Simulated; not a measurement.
Relaxing an invented Ti₃C structure

Computed with an electronic-structure code, DFT PBE, scalar-relativistic, plane waves, PAW. Cutoff 420 eV, Gaussian smearing, Γ-centred meshes. Cell and atoms relax first on a coarse mesh, the cell is then made exact in the group found at 0.06 to 0.08 Å, and last on a converged mesh; the steps can't lower the symmetry of their start. No spin polarisation.

The guess for Ti₃C was proposed by analogy with related compounds (Immm, No. 71). Its size is a guess.

```xyz
4
Lattice="-1.4600 2.0650 4.3800 1.4600 -2.0650 4.3800 1.4600 2.0650 -4.3800" Properties=species:S:1:pos:R:3 pbc="T T T"
Ti    0.0000    2.0650    0.0000
Ti    0.0000    2.0650    2.9171
Ti    1.4600    0.0000    1.4629
C     0.0000    0.0000    0.0000
```

The zero of energy is the elements' standard structures at the same level; no fitted shifts are applied.

**Question.** Which structure results?

**Answer.** The symmetry stays Immm (No. 71). The volume per atom grows by 11.1 %, from 13.2 to 14.7 Å³. The shortest distance goes from 2.06 Å (Ti–C) to 2.10 Å (Ti–C). Conventional cell: a = 3.081 Å, b = 4.190 Å, c = 9.089 Å. Around Ti on a site of symmetry mmm lie 2 C at 2.10 Å and 12 Ti at 2.97–3.11 Å; around Ti on a site of symmetry mm2 lie 2 C at 2.10 Å and 12 Ti at 2.86–3.11 Å; C has 6 Ti at 2.10 Å.

```xyz
4
Lattice="-1.5406 2.0950 4.5447 1.5406 -2.0950 4.5447 1.5406 2.0950 -4.5447" Properties=species:S:1:pos:R:3 pbc="T T T"
Ti    0.0000    2.0950    0.0000
Ti    0.0000    2.0950    3.1145
Ti    1.5406    0.0000    1.4302
C     0.0000    0.0000    0.0000
```

**Question.** Give its energy and gap.

**Answer.** The energy over the elements is −0.43 eV/atom. The gap on the 14×14×14 mesh of the 4-atom cell is 0 eV (a metal).

The last run used Gaussian smearing of 0.10 eV. The reference form of C is held partly by dispersion forces, which this level lacks. A later test with randomly moved atoms came back to the same energy, though modes that don't fit the test's cell weren't probed. Another cell of the same search, in P-3m1, lies 14 meV/atom lower, so this cell isn't the stable form at this level.

Wall time of the runs with 4 atoms in the input, where recorded: PBE single point, 30 s; PBE cell relaxation (3 runs), 26 s to 2 min each. They ran on one thread of Intel Xeon at 2.7 GHz. Launch command: `dft run input.yaml --threads 1 --pin off --max-ram 2560MiB --backend cpu --events-out ev --progress --plain --runs-dir out`. Each time covers all that its run computed. The hosts were shared with other jobs. The program was a development build.
